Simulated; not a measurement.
input.yaml

```yaml
crystal:
  lattice:
    - [-4.1799153668, 4.1662880826, 2.258726333]
    - [4.1662880826, -4.1799153668, 2.258726333]
    - [4.2113319894, 4.2113319894, -2.2836847289]
  atoms:
    - { symbol: K, position: [0.999698657, 0.000301343, 1.0] }
    - { symbol: K, position: [0.750301343, 0.249698657, 0.5] }
hamiltonian:
  xc: pbesol
  pseudopotentials:
    kind: paw
    paw:
      K: "pseudopotentials/K.paw"
basis:
  ecutwfc: 420
  fft_grid_basis: typed
kpoints:
  mp_grid: { grid: [9, 9, 6], shift: [0, 0, 0] }
magnetization:
  spin_polarized: false
scf:
  occupations: { method: fermi_dirac, width: 0.1 }
  lower_state_search: "off"
output:
  stress: true
  write_density: true
  write_potential: true
  elf: true
  volumetric_format: npy
```

Terminal output

```
Warning: the record states the generating functional pbe (its physics header spells it `PBE`), which answers neither for hamiltonian.xc's functional nor for the pbesol family's — results may be inconsistent (PPs are generated against a specific XC)
Engine: dft, aarch64-unknown-linux-gnu
Pseudopotentials: kind: paw
Pseudopotential: K, paw, valence charge 9, recommended cutoff 420 eV (normal) 
Functional definition: PBEsol
  exchange = pbesol_x
  correlation = pbesol_c
Crystal: 2 atoms, lattice volume = 158.523 Å³
Basis set: ecut = 420 eV, 3097 PW (Γ)
Bands: 13, of which v1, the nominal top of the filled ones, is band 9 counted from 1 (8 counted from 0)
Symmetry: 4 space group operations
Space group: C2/c (ITA 15), of the structure as read, at distance tolerance 5.4e-5 Å
k-points: 140 of 486
Non-local potential: K, projectors of the file, l = 0: 3, l = 1: 2, l = 2: 2
PAW form: soft (Blöchl's): semilocal exchange-correlation on the pseudo side does not see the compensation charge
PAW frozen core: K, regenerated for the run's functional, and the local potential with it (the file was generated under x = pbe(κ = 0.804, μ = 0.2195149727645171), c = pbe(β = 0.06672455060314922))
PAW one-centre angular grid: K, 110 points (default); XC on 64 Gauss nodes
Initial density: superposition of atomic densities (neutral atoms: chi_scale 0, normalization atom), corrected by the library's trained network
Initial wavefunctions: pseudopotential atomic-orbital guess
Functional: x = pbesol(κ = 0.804, μ = 0.12345679012345678), c = pbesol(β = 0.046)
SCF iter   1: F=—  HF=-3031.942943 eV  |F-HF|=—  |Δ(HF+E_count)|=         —  Δρ=1.15e-3  dr2=1.46e-3  ethr=1.77e-3  ⟨swp⟩=6.1  Hψ=11932  notcnv=0
SCF iter   2: F=—  HF=-3031.942266 eV  |F-HF|=—  |Δ(HF+E_count)|=   6.77e-4  Δρ=5.56e-4  dr2=4.90e-4  ethr=8.10e-6  ⟨swp⟩=2.1  Hψ=4060  notcnv=0
SCF iter   3: F=—  HF=-3031.942375 eV  |F-HF|=—  |Δ(HF+E_count)|=   1.10e-4  Δρ=1.62e-4  dr2=1.34e-4  ethr=2.72e-6  ⟨swp⟩=1.3  Hψ=1922  notcnv=0
SCF iter   4: F=—  HF=-3031.942391 eV  |F-HF|=—  |Δ(HF+E_count)|=   1.60e-5  Δρ=7.56e-5  dr2=1.17e-5  ethr=7.45e-7  ⟨swp⟩=1.9  Hψ=2264  notcnv=0
SCF iter   5: F=—  HF=-3031.942392 eV  |F-HF|=—  |Δ(HF+E_count)|=   7.72e-7  Δρ=1.04e-5  dr2=1.72e-7  ethr=6.50e-8  ⟨swp⟩=1.8  Hψ=2214  notcnv=0
SCF iter   6: F=-3031.942392 eV  HF=-3031.942392 eV  |F-HF|=8.58e-9  |Δ(HF+E_count)|=   1.70e-7  Δρ=2.44e-6  dr2=1.12e-8  ethr=5.56e-10  ⟨swp⟩=9.5  Hψ=13322  notcnv=0
SCF 1 converged in 6 iterations: F = -3031.942392 eV  dr2 = 1.12e-8
SCF converged after 6 iterations
Free energy (F): -3031.942392 eV
Harris-Foulkes:  -3031.942392 eV  (|F-HF|=8.58e-9)
Internal energy: -3031.888203 eV  (E = F + TS)
E sigma→0 (E₀):  -3031.915297 eV
Entropy (-TS):   -0.054189 eV (-27.095 meV/atom)
Fermi energy:    1.434317 eV
--- Per-component energies (eV) ---
  E_band       = -292.345911
  E_kinetic    = 503.492059
  E_local      = -1558.004428  (includes V_loc(G=0)·N_el)
  E_nonlocal   = 27.599703
  E_hartree    = 558.171984
  E_xc         = -263.675299
  E_vxc        = -322.977139  (∫ρ·V_xc dr)
  E_paw        = -1523.600490  (= ΣΔE_a)
  E_vpaw       = -58.800236  (= ΣTr[D̂ρ^β])
  E_aug_tail   = -0.000007  (compensation charges beyond the density's cutoff)
  E_ewald      = -776.087496
  E_core_change = 0.215770  (= ΣΔE_core)
  E_smearing   = -0.054189  (= −TS)
  E_closure    = 0.000000  (closes the sum)
  Σ components = -3031.942392   (vs F -3031.942392, Δ=0.00e0)
--- Stress (GPa, compression-positive) ---
       -0.202952       0.011845      -0.011984
        0.011845      -0.202952      -0.011984
       -0.011984      -0.011984      -0.202706
  P = ⅓ Tr σ = -0.2029 GPa (-2.029 kbar)
--- Band table (eV; the first three rows and the last of 140) ---
  k-point 0: bands = ["-30.7028", "-30.6950", "-14.2782", "-14.2770", "-14.2128", "-14.2118", "-14.2110", "-14.2110", "-0.6183", "2.7260", "3.5644", "3.7823", "3.8492"]
  k-point 1: bands = ["-30.7023", "-30.6955", "-14.2742", "-14.2731", "-14.2204", "-14.2160", "-14.2113", "-14.2078", "-0.4837", "2.2674", "3.3008", "3.8789", "4.5157"]
  k-point 2: bands = ["-30.7008", "-30.6969", "-14.2629", "-14.2627", "-14.2330", "-14.2293", "-14.2099", "-14.2071", "-0.0880", "1.3652", "3.5991", "3.9703", "4.3250"]
  k-point 139: bands = ["-30.6988", "-30.6988", "-14.2872", "-14.2872", "-14.2128", "-14.2128", "-14.2043", "-14.2043", "1.3675", "1.3675", "1.8624", "1.8624", "4.9440"]
```

The PBEsol equation of state behind this (2 atoms in its input) took 9.3 s on 2 threads (processor not recorded). The program was a development build.
